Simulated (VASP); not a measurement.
# VASP 6.6.1, r²SCAN single-point calculation, Cs$_{2}$O (strained antifluorite)

INCAR

```
LWAVE = .FALSE.
SIGMA = 0.01
NELM = 120
ENCUT = 520
PREC = Accurate
LELF = .TRUE.
LREAL = .FALSE.
NBANDS = 19
ISMEAR = 0
EDIFF = 1E-7
ALGO = Normal
NSW = 0
LASPH = .TRUE.
IBRION = -1
ISIF = 2
LCHARG = .TRUE.
METAGGA = R2SCAN
```

KPOINTS

```
KPOINTS created by Atomic Simulation Environment
0
Gamma
6 6 6
0 0 0
```

KPOINTS_OPT

```
special points
7
Reciprocal
0.0000000000 0.0000000000 0.0000000000 1
0.5000000000 0.0000000000 0.5000000000 1
0.6250000000 0.2500000000 0.6250000000 1
0.3750000000 0.3750000000 0.7500000000 1
0.5000000000 0.5000000000 0.5000000000 1
0.5000000000 0.2500000000 0.7500000000 1
0.0000000000 0.5000000000 0.5000000000 1
```

POSCAR

```
O  Cs
 1.0000000000000000
     0.0599269897000000    3.6555463715999998    3.6555463715999998
     3.6555463715999998    0.0599269897000000    3.6555463715999998
     3.6555463715999998    3.6555463715999998    0.0599269897000000
 O   Cs
   1   2
Cartesian
 -0.0000000000000000  0.0000000000000000 -0.0000000000000000
  1.8467183308875825  1.8467183308875825  1.8467183308875825
  5.5243014020124184  5.5243014020124184  5.5243014020124184
```

VASP ran with the recommended PBE PAW datasets (24 valence electrons in the cell).

Command

```
mpirun -np 1 vasp_std
```

From OUTCAR

```
k-points           NKPTS =     32   k-points in BZ     NKDIM =     32   number of bands    NBANDS=     19

   NELECT =      24.0000    total number of electrons

   dimension x,y,z NGX =    40 NGY =   40 NGZ =   40
   dimension x,y,z NGXF=    80 NGYF=   80 NGZF=   80

  energy-cutoff  :      520.00
  volume of cell :       95.30
      direct lattice vectors                 reciprocal lattice vectors
     0.059926990  3.655546372  3.655546372    -0.140188654  0.137927546  0.137927546
     3.655546372  0.059926990  3.655546372     0.137927546 -0.140188654  0.137927546
     3.655546372  3.655546372  0.059926990     0.137927546  0.137927546 -0.140188654

 k-points in reciprocal lattice and weights: KPOINTS created by Atomic Simulation Env
   0.00000000  0.00000000  0.00000000       0.005
   0.16666667  0.00000000  0.00000000       0.028
   0.33333333  0.00000000  0.00000000       0.028
   0.50000000  0.00000000  0.00000000       0.014
   0.16666667  0.16666667  0.00000000       0.028
   0.33333333  0.16666667  0.00000000       0.056
   0.50000000  0.16666667 -0.00000000       0.056
  -0.33333333  0.16666667 -0.00000000       0.056
   ...

 E-fermi :   1.9619

 k-point     1 :       0.0000    0.0000    0.0000
  band No.  band energies     occupation
      1     -20.9450      2.00000
      2     -20.1459      2.00000
      3     -13.4079      2.00000
      4      -7.6901      2.00000
      5      -7.6081      2.00000
      6      -7.6081      2.00000
      7      -6.2959      2.00000
      8      -6.2959      2.00000
      9      -6.2679      2.00000
     10       1.1072      2.00000
     11       1.1416      2.00000
     12       1.1416      2.00000
     13       3.8469      0.00000
     14       5.2793      0.00000
     15       5.2793      0.00000
     16       6.6715      0.00000
     17       6.8710      0.00000
     18       6.8710      0.00000
     19      12.1774      0.00000

 k-point     2 :       0.1667    0.0000    0.0000
  band No.  band energies     occupation
      1     -20.8902      2.00000
      2     -20.1984      2.00000
      3     -13.4378      2.00000
      4      -7.6291      2.00000
      5      -7.5740      2.00000
      6      -7.5499      2.00000
      7      -6.4231      2.00000
      8      -6.4075      2.00000
      9      -6.3792      2.00000
     10       1.2264      2.00000
     11       1.2522      2.00000
     12       1.2597      2.00000
     13       4.4117      0.00000
     14       5.6651      0.00000
     15       5.6746      0.00000
     16       6.5036      0.00000
     17       6.8698      0.00000
     18       7.0312      0.00000
     19      11.7580      0.00000

 k-point     3 :       0.3333    0.0000    0.0000
  band No.  band energies     occupation
      1     -20.7413      2.00000
      2     -20.3423      2.00000
      3     -13.5009      2.00000
      4      -7.4465      2.00000
      5      -7.4110      2.00000
      6      -7.3738      2.00000
      7      -6.7347      2.00000
      8      -6.7324      2.00000
      9      -6.6499      2.00000
     10       1.4736      2.00000
     11       1.5108      2.00000
     12       1.6269      2.00000
     13       4.8856      0.00000
     14       6.5453      0.00000
     15       6.6217      0.00000
     16       7.1160      0.00000
     17       7.5040      0.00000
     18       7.6150      0.00000
     19      10.3395      0.00000

 k-point     4 :       0.5000    0.0000    0.0000
  band No.  band energies     occupation
      1     -20.5407      2.00000
      2     -20.5403      2.00000
      3     -13.5340      2.00000
      4      -7.2360      2.00000
      5      -7.1150      2.00000
      6      -7.1140      2.00000
      7      -7.1070      2.00000
      8      -7.0556      2.00000
      9      -6.9077      2.00000
     10       1.6061      2.00000
     11       1.6447      2.00000
     12       1.8436      2.00000
     13       4.9305      0.00000
     14       7.0247      0.00000
     15       7.1763      0.00000
     16       8.2804      0.00000
     17       8.8971      0.00000
     18       8.9241      0.00000
     19       9.0270      0.00000

 k-point     5 :       0.1667    0.1667    0.0000
  band No.  band energies     occupation
      1     -20.8761      2.00000
      2     -20.2106      2.00000
      3     -13.4477      2.00000
      4      -7.7653      2.00000
      5      -7.7089      2.00000
      6      -7.2331      2.00000
      7      -6.8098      2.00000
      8      -6.2320      2.00000
      9      -6.2150      2.00000
     10       1.0861      2.00000
     11       1.3598      2.00000
     12       1.3752      2.00000
     13       4.5508      0.00000
     14       5.4728      0.00000
     15       5.6714      0.00000
     16       6.7654      0.00000
     17       6.9886      0.00000
     18       7.0826      0.00000
     19      11.5151      0.00000

 k-point     6 :       0.3333    0.1667    0.0000
  band No.  band energies     occupation
      1     -20.7697      2.00000
      2     -20.3095      2.00000
      3     -13.5019      2.00000
      4      -7.7674      2.00000
      5      -7.7219      2.00000
      6      -7.2442      2.00000
      7      -6.8465      2.00000
      8      -6.3052      2.00000
      9      -6.2953      2.00000
     10       1.2680      2.00000
     11       1.5843      2.00000
     12       1.6199      2.00000
     13       4.8405      0.00000
     14       5.9037      0.00000
     15       6.0411      0.00000
     16       7.3503      0.00000
     17       7.5479      0.00000
     18       7.9450      0.00000
     19       9.6638      0.00000

 k-point     7 :       0.5000    0.1667   -0.0000
  band No.  band energies     occupation
      1     -20.6030      2.00000
      2     -20.4704      2.00000
      3     -13.5485      2.00000
      4      -7.7112      2.00000
      5      -7.5879      2.00000
      6      -7.4235      2.00000
      7      -6.6161      2.00000
      8      -6.5840      2.00000
      9      -6.4685      2.00000
     10       1.5857      2.00000
     11       1.6917      2.00000
     12       1.8104      2.00000
     13       4.7067      0.00000
     14       7.0266      0.00000
     15       7.1444      0.00000
     16       7.7460      0.00000
     17       7.8664      0.00000
     18       8.5184      0.00000
     19       8.8697      0.00000

 k-point     8 :      -0.3333    0.1667   -0.0000
  band No.  band energies     occupation
      1     -20.6528      2.00000
      2     -20.4227      2.00000
      3     -13.5373      2.00000
      4      -7.8574      2.00000
      5      -7.2449      2.00000
      6      -7.1337      2.00000
      7      -6.9933      2.00000
      8      -6.9550      2.00000
      9      -6.1971      2.00000
     10       1.5546      2.00000
     11       1.6589      2.00000
     12       1.7567      2.00000
     13       4.7031      0.00000
     14       6.5337      0.00000
     15       7.0011      0.00000
     16       7.9113      0.00000
     17       8.1006      0.00000
     18       8.7572      0.00000
     19       9.1613      0.00000

 k-point     9 :      -0.1667    0.1667    0.0000
  band No.  band energies     occupation
      1     -20.8076      2.00000
      2     -20.2756      2.00000
      3     -13.4808      2.00000
      4      -7.8211      2.00000
      5      -7.3508      2.00000
      6      -7.3124      2.00000
      7      -6.8059      2.00000
      8      -6.7163      2.00000
      9      -6.1621      2.00000
     10       1.3271      2.00000
     11       1.3898      2.00000
     12       1.5426      2.00000
     13       4.7957      0.00000
     14       5.7346      0.00000
     15       6.3614      0.00000
     16       6.8387      0.00000
     17       7.2856      0.00000
     18       7.4615      0.00000
     19      10.4626      0.00000

 k-point    10 :       0.3333    0.3333   -0.0000
  band No.  band energies     occupation
      1     -20.7315      2.00000
      2     -20.3353      2.00000
      3     -13.5381      2.00000
      4      -7.9524      2.00000
      5      -7.8972      2.00000
      6      -7.6821      2.00000
      7      -6.3336      2.00000
      8      -6.0994      2.00000
      9      -6.0857      2.00000
     10       1.1896      2.00000
     11       1.7600      2.00000
     12       1.7643      2.00000
     13       4.4962      0.00000
     14       5.9345      0.00000
     15       6.0540      0.00000
     16       7.8112      0.00000
     17       7.8937      0.00000
     18       8.2592      0.00000
     19       8.9466      0.00000

 ...

  Total       -0.2495890     -0.2495890     -0.2495890      0.0238768      0.0238768      0.0238768
  in kB       -4.1962470     -4.1962470     -4.1962470      0.4014316      0.4014316      0.4014316
  external PRESSURE =      -4.1962470 kB  Pullay stress =       0.0000000 kB

 POSITION                                       TOTAL-FORCE (eV/Angst)
 -----------------------------------------------------------------------------------
      0.00000      0.00000      0.00000         0.000000      0.000000      0.000000
      1.84672      1.84672      1.84672        -0.006682     -0.006682     -0.006682
      5.52430      5.52430      5.52430         0.006682      0.006682      0.006682
 -----------------------------------------------------------------------------------
    total drift:                                0.000000      0.000000      0.000000

  FREE ENERGIE OF THE ION-ELECTRON SYSTEM (eV)
  ---------------------------------------------------
  free  energy   TOTEN  =       -59.1451894893 eV

  energy  without entropy=      -59.1451894893  energy(sigma->0) =      -59.14518949
```

```yaml
gap_between_bands_v_and_c: 1.93 eV
least_direct_gap: 2.01 eV
pressure: -0.4 GPa
```

Band v is the last that the valence electrons fill when counted band by band, and c is the next.

The run took about 3.5 min on one core of a shared host (Intel Xeon Platinum 8488C) and held 0.28 GiB at most.
